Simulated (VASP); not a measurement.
A run of VASP 6.6.1:

File INCAR:

```
PREC = Accurate ; ENCUT = 520
EDIFF = 1E-6 ; ISMEAR = -1
SIGMA = 0.05 ; LREAL = Auto
LASPH = T ; NELM = 100
ALGO = Fast ; ISIF = 2
LWAVE = F ; LCHARG = F
GGA = PE ; IVDW = 12
NBANDS = 68
```

Contents of KPOINTS:

```
Automatic mesh
0
Gamma
  3 3 1
```

The input POSCAR:

```
Nb4HCS8O
1.0
    6.7000000000      0.0000000000      0.0000000000
   -3.3500000000      5.8023700000      0.0000000000
    0.0000000000      0.0000000000     15.1500000000
Nb S C H O
4 8 1 1 1
Direct
    0.0160495238     -0.0181994599      0.1575313531
    0.0363586810      0.4807173620      0.1572607261
    0.5515634881      0.0179926478      0.1438943894
    0.5620522027      0.5165820173      0.1476501650
    0.3604454246      0.1783236850      0.2489834983
    0.3663643357      0.1841316565      0.0482046205
    0.3960532310      0.6652109397      0.2537689769
    0.4010164246      0.6929582222      0.0446732673
    0.8300434474      0.1236391337      0.2588316832
    0.9036819372      0.2078116356      0.0347458746
    0.8757734536      0.6925618325      0.2548052805
    0.9148548379      0.6689335565      0.0526072607
    0.4072420832      0.1174692410      0.3774257426
    0.5856671175      0.1770655784      0.3798679868
    0.2651778587      0.0168034786      0.4352409241
```

Potentials or basis: VASP PAW PBE potentials, release 64 (Nb_sv, S, C, H, O).

The run is started by

```sh
$ cat potpaw_PBE.64/Nb_sv/POTCAR potpaw_PBE.64/S/POTCAR potpaw_PBE.64/C/POTCAR potpaw_PBE.64/H/POTCAR potpaw_PBE.64/O/POTCAR > POTCAR
$ mpirun -np 1 vasp_std > vasp.out
```

Hardware: 1 thread of Intel(R) Xeon(R) 6975P-C (Granite Rapids) (shared host).

How long does it take, and how much memory?

It took 5.9 min on 1 thread of Intel(R) Xeon(R) 6975P-C (Granite Rapids), on a shared host, peak memory 0.71 GiB. Counts: scf iterations 32, k points 5.
